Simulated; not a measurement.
Input

```yaml
crystal:
  lattice:
    - [-2.1530490936, 2.1530490936, 2.1530490936]
    - [2.1530490936, -2.1530490936, 2.1530490936]
    - [2.1530490936, 2.1530490936, -2.1530490936]
  atoms:
    - { symbol: La, position: [0.0, 0.0, 0.0] }
hamiltonian:
  xc: rpbe
  pseudopotentials:
    kind: paw
    paw:
      La: "pseudopotentials/La.paw"
basis:
  ecutwfc: 420
  fft_grid_basis: typed
kpoints:
  mp_grid: { grid: [12, 12, 12], shift: [0, 0, 0] }
magnetization:
  spin_polarized: false
scf:
  occupations: { method: fermi_dirac, width: 0.1 }
  lower_state_search: "off"
output:
  stress: true
```

and its output:

```
Engine: dft, aarch64-unknown-linux-gnu
Pseudopotentials: kind: paw
Pseudopotential: La, paw, valence charge 11, recommended cutoff 420 eV (normal) 
Functional definition: RPBE
  parameter kappa = 0.804
  parameter beta = 0.06672455060314922
  exchange = rpbe_x(kappa = kappa, mu = beta*pi^2/3)
  correlation = pbe_c(beta = beta)
Crystal: 1 atoms, lattice volume = 39.923 Å³
Basis set: ecut = 420 eV, 767 PW (Γ)
Bands: 10, of which v1, the nominal top of the filled ones, is band 6 counted from 1 (5 counted from 0)
Symmetry: 48 space group operations
Space group: Im-3m (ITA 229), of the structure as read, at distance tolerance 3.4e-5 Å
k-points: 72 of 1728
Non-local potential: La, projectors of the file, l = 0: 3, l = 1: 2, l = 2: 2, l = 3: 3
PAW form: soft (Blöchl's): semilocal exchange-correlation on the pseudo side does not see the compensation charge
PAW frozen core: La, regenerated for the run's functional, and the local potential with it (the file was generated under x = pbe(κ = 0.804, μ = 0.2195149727645171), c = pbe(β = 0.06672455060314922))
PAW one-centre angular grid: La, 590 points (default); XC on 64 Gauss nodes
Initial density: superposition of atomic densities (neutral atoms: chi_scale 0, normalization atom), corrected by the library's trained network
Initial wavefunctions: pseudopotential atomic-orbital guess
Functional: x = rpbe, c = pbe(β = 0.06672455060314922)
SCF iter   1: F=—  HF=-6259.680053 eV  |F-HF|=—  |Δ(HF+E_count)|=         —  Δρ=2.79e-3  dr2=1.43e-3  ethr=1.77e-3  ⟨swp⟩=3.7  Hψ=3279  notcnv=0
SCF iter   2: F=—  HF=-6259.681218 eV  |F-HF|=—  |Δ(HF+E_count)|=   1.17e-3  Δρ=1.52e-3  dr2=3.66e-4  ethr=1.30e-5  ⟨swp⟩=2.2  Hψ=1908  notcnv=0
SCF iter   3: F=—  HF=-6259.681929 eV  |F-HF|=—  |Δ(HF+E_count)|=   7.11e-4  Δρ=3.12e-4  dr2=2.52e-5  ethr=3.33e-6  ⟨swp⟩=2.0  Hψ=1155  notcnv=0
SCF iter   4: F=—  HF=-6259.681965 eV  |F-HF|=—  |Δ(HF+E_count)|=   3.60e-5  Δρ=6.82e-5  dr2=1.92e-6  ethr=2.29e-7  ⟨swp⟩=2.8  Hψ=1176  notcnv=0
iter 5 did not close the SCF: its close was put off for the readings that it lacked (scf_convergence_deferred on its scf_iter line)
SCF iter   5: F=-6259.681965 eV  HF=-6259.681965 eV  |F-HF|=2.97e-8  |Δ(HF+E_count)|=   6.59e-7  Δρ=1.49e-5  dr2=9.72e-8  ethr=1.75e-8  ⟨swp⟩=2.1  Hψ=876  notcnv=0
SCF iter   6: F=-6259.681965 eV  HF=-6259.681965 eV  |F-HF|=9.57e-10  |Δ(HF+E_count)|=   5.74e-8  Δρ=3.46e-6  dr2=2.57e-9  ethr=8.83e-10  ⟨swp⟩=3.1  Hψ=2692  notcnv=0
SCF 1 converged in 6 iterations: F = -6259.681965 eV  dr2 = 2.57e-9
SCF converged after 6 iterations
Free energy (F): -6259.681965 eV
Harris-Foulkes:  -6259.681965 eV  (|F-HF|=9.57e-10)
Internal energy: -6259.593486 eV  (E = F + TS)
E sigma→0 (E₀):  -6259.637725 eV
Entropy (-TS):   -0.088480 eV (-88.480 meV/atom)
Fermi energy:    10.249545 eV
--- Per-component energies (eV) ---
  E_band       = -55.212766
  E_kinetic    = 191.945758
  E_local      = -357.736173  (includes V_loc(G=0)·N_el)
  E_nonlocal   = 93.899474
  E_hartree    = 112.703862
  E_xc         = -138.985990
  E_vxc        = -146.669565  (∫ρ·V_xc dr)
  E_paw        = -5425.100934  (= ΣΔE_a)
  E_vpaw       = -62.060576  (= ΣTr[D̂ρ^β])
  E_aug_tail   = -0.000000  (compensation charges beyond the density's cutoff)
  E_ewald      = -736.263315
  E_core_change = -0.056169  (= ΣΔE_core)
  E_smearing   = -0.088480  (= −TS)
  E_closure    = 0.000000  (closes the sum)
  Σ components = -6259.681965   (vs F -6259.681965, Δ=0.00e0)
--- Stress (GPa, compression-positive) ---
       -0.008321       0.000000      -0.000000
       -0.000000      -0.008321       0.000000
        0.000000      -0.000000      -0.008321
  P = ⅓ Tr σ = -0.0083 GPa (-0.083 kbar)
```

Timing: the RPBE equation of state behind this took 1.1 s of wall time on 2 threads of Arm Neoverse V1. The host was shared, and the program was a development build.
